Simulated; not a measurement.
Three cubic perovskite compounds, relaxed with r2SCAN. No spin polarisation and no zero-point or thermal motion.

| compound | a (Å) |
| --- | --- |
| PbTiO₃ | 3.935 |
| PbZrO₃ | 4.160 |
| KMgF₃ | 3.980 |

What is the misfit strain of a coherent PbTiO₃ film on KMgF₃?
ε∥ = (a_sub − a_film)/a_film = (3.980 − 3.935)/3.935 = +1.14 %: the film is in tension in the plane. The functional's errors in lattice constants, up to about 1 %, are as large as this misfit, so measured constants can give another size or sign.

By Vegard's law, which share x of PbZrO₃ in (PbTiO₃)₁₋ₓ(PbZrO₃)ₓ matches the substrate?
(1 − x) × 3.935 + x × 4.160 = 3.980 gives x = (3.980 − 3.935)/(4.160 − 3.935) = 0.200.

Time and hardware: 15 timed runs behind this took 0.8 to 17 s of wall time each (median 4.2 s), on 4 threads of various Arm Neoverse and Intel Xeon processors. Shared hosts; development build.
